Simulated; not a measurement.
Trial structures of LaF4: starts and ends

These are results of DFT PBE, scalar-relativistic, plane waves, PAW, not measurements. Settings: cutoff 420 eV, Γ-centred meshes spaced at most about 0.3 Å⁻¹, and about 0.25 Å⁻¹ or finer for metals (2π included), Gaussian smearing. No spin polarisation in the final relaxations.

Each guess was relaxed in cell and atoms at zero pressure, within the symmetry of its start. These are static total energies at zero pressure. Coordination counts F atoms around La (those within 1.25 times the shortest such distance or 1.15 times the sum of covalent radii; a plus sign parts nearer from farther groups).

```csv
guess,made from,start group,V start (Å³/atom),end group,V end (Å³/atom),coordination at the end,gap on mesh (eV),E over the lowest end (meV/atom)
1,ScAg4 type,I4/m,13.6,I4/m,12.8,La 12,0,58
2,random cell,P6/mmm,15.0,?,?,?,?,?
3,SrAl4 type,I4/mmm,18.2,I4/mmm,14.5,La 2+8,0,393
4,SiF4 type,I-43m,19.9,Im-3m,17.6,La 8,0,0
5,random cell,Fmmm,19.0,Fmmm,15.2,La 6,0,170
```

Guess 2 as it starts:

Space group P6/mmm (No. 191). a = 4.120 Å, b = 4.120 Å, c = 5.101 Å, α = 90.00°, β = 90.00°, γ = 120.00°
```csv
atom,site,symmetry,x,y,z
La,1a,6/mmm,0.0000,0.0000,0.0000
F,4h,3m.,0.3333,0.6667,0.7475
```

Q: Predict the end of this guess and its energy over the lowest end.

A: It ends in space group P6/mmm (No. 191), with a = 4.044 Å, c = 6.519 Å, 18.5 Å³/atom and no gap. It lies 244 meV/atom over the lowest end, above guess 5 and below guess 3. Counting F atoms around La, this end has La 12 and the lowest (guess 4) has La 8.

```
La F
1.0
     4.04354    0.00000    0.00000
    -2.02177    3.50181    0.00000
     0.00000    0.00000    6.51868
La F
1 4
Cartesian
  0.0000 0.0000 0.0000
  0.0000 2.3345 5.3286
  0.0000 2.3345 1.1901
  2.0218 1.1673 1.1901
  2.0218 1.1673 5.3286
```

Formation energies are uncorrected and refer to the elements' standard structures at the same level (F₂ as a molecule).

Q: Is the lowest end bound against the elements?

A: Yes: its formation energy is −3.13 eV/atom. It lies below the elements, which doesn't yet make it stable against other compounds or structures.

Weakly bound directions are ill-defined at this level, which has no dispersion term (P6/mmm), and this can change margins and order among such cells. In Im-3m, I4/m, Fmmm, P6/mmm, I4/mmm an odd number of electrons in the primitive cell allows no gap without spin; a larger cell or a magnetic state could open one. A magnetic state wasn't ruled out in cells without spin, among them Im-3m, I4/m, P6/mmm, I4/mmm. Cells relaxed within their symmetry can be saddle points. A lower structure may well exist outside this small set. Some structure types and database cells were kept out of the candidates from the start, so a known form may be missing.

Time and hardware: 5 of the runs behind this (PBE cell relaxation; inputs of 5 atoms) took 14 s to 3.2 min of wall time each (median 76 s), on one thread of Arm Neoverse V2. Launch command: `dft run input.yaml --threads 1 --pin off --max-ram 2560MiB --backend cpu --events-out ev --progress --plain --runs-dir out`. The hosts were shared with other jobs. The program was a development build.
